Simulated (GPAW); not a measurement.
Crystal: CrBr2.

```
Cr Br
1.0
     3.93460    0.00000    0.00000
    -1.96730    3.40746    0.00000
     0.00000    0.00000    6.34732
Cr Br
1 2
Direct
  0.00000 0.00000 0.00000
  0.33333 0.66667 0.25200
  0.66667 0.33333 0.74800
```

Measurements of this composition are mostly on another form, of space group No. 12.

Base run:

| Item | Value |
| --- | --- |
| Program | GPAW 26.7.0 |
| Functional | PBE |
| Potentials or basis | GPAW PAW data sets (gpaw-data 1.2.1) |
| Cutoff | 600 eV |
| Basis | pw |
| k mesh | 6 × 6 × 3 |
| Occupations | gaussian, width 0.05 eV |
| Spin | collinear spin, ferromagnetic start |
| Starting moments | [3.0, 0.0, 0.0] μB |

Its results: pressure -3.8 GPa; site moments Cr +3.52; Br -0.04 μB; largest force 0.825 eV/Å.

Question: After a change of settings the same cell gave: pressure -7.1 GPa; site moments Cr +2.79; Br -0.05 μB; largest force 1.237 eV/Å. Which change was it?
A. spin from collinear spin, ferromagnetic start to collinear spin, random start; moments at the start from [3.0, 0.0, 0.0] to [1.6, 0.0, 0.0]
B. functional from PBE to r2SCAN; fixed moment from none to 3 μB
C. moments at the start from [3.0, 0.0, 0.0] to [4.0, 0.0, 0.0]; fixed moment from none to 4 μB

Answer: B.

Caveats: this functional lacks dispersion, which binds the layers, so the pressure and a relaxed spacing across them are unreliable (some runs); the PAW data sets were made with another functional, which shifts forces and pressure a little (some runs); the total moment is fixed, so each spin has its own Fermi level (some runs).

Wall time of the runs with 3 atoms in the input: PBE single point (3 runs), 35 to 41 s each; r2SCAN single point, 2.3 min. They ran on one thread of Arm Neoverse V2. The times give a sense of scale, and aren't a controlled comparison. The hosts were shared with other jobs, which can slow a run.
